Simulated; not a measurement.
Computed with DFT PBE, scalar-relativistic, plane waves, PAW. All cells share a 420 eV cutoff and Γ-centred k meshes spaced at most about 0.3 Å⁻¹ (about 0.25 or finer for metals, 2π included). No spin polarisation in the final relaxations.

All energies are static (0 K, no zero-point motion).

Two forms of Al3Cu were relaxed alike.

A. Space group R-3m (No. 166), trigonal, a = 2.856 Å, c = 25.819 Å. Al on a site of symmetry 3m has 3 Cu at 2.60 Å and 9 Al at 2.83–2.86 Å; Al on a site of symmetry -3m has 12 Al at 2.83–2.86 Å; Cu is surrounded by 6 Al at 2.60 Å and 6 Cu at 2.86 Å.

B. Space group P-6m2 (No. 187), hexagonal, a = 2.818 Å, c = 8.848 Å. Around Al on a site of symmetry -6m2 lie 12 Al at 2.82–2.88 Å; Al on a site of symmetry 3m has 3 Cu at 2.61 Å and 9 Al at 2.82–2.88 Å; Cu has 6 Al at 2.61 Å and 6 Cu at 2.82 Å.

Problem. Which is lower in energy, and by how much?

Solution. A is lower, by 36 meV/atom. A has Al and Cu ordered on fcc sites, space group R-3m (No. 166), 15.2 Å³/atom and no gap on its mesh; B has Al and Cu ordered on hcp sites, space group P-6m2 (No. 187), 15.2 Å³/atom and no gap. Both come from invented guesses.

Cells relaxed within their symmetry can be saddle points.

Of two of the runs behind this (PBE cell relaxation; inputs of 4 atoms), the shorter needed 3.5 min of wall time and the longer 6.6 min, on one thread of Intel Xeon at 2.5 GHz (Skylake/Cascade Lake). The hosts were shared with other jobs. The program was a development build.
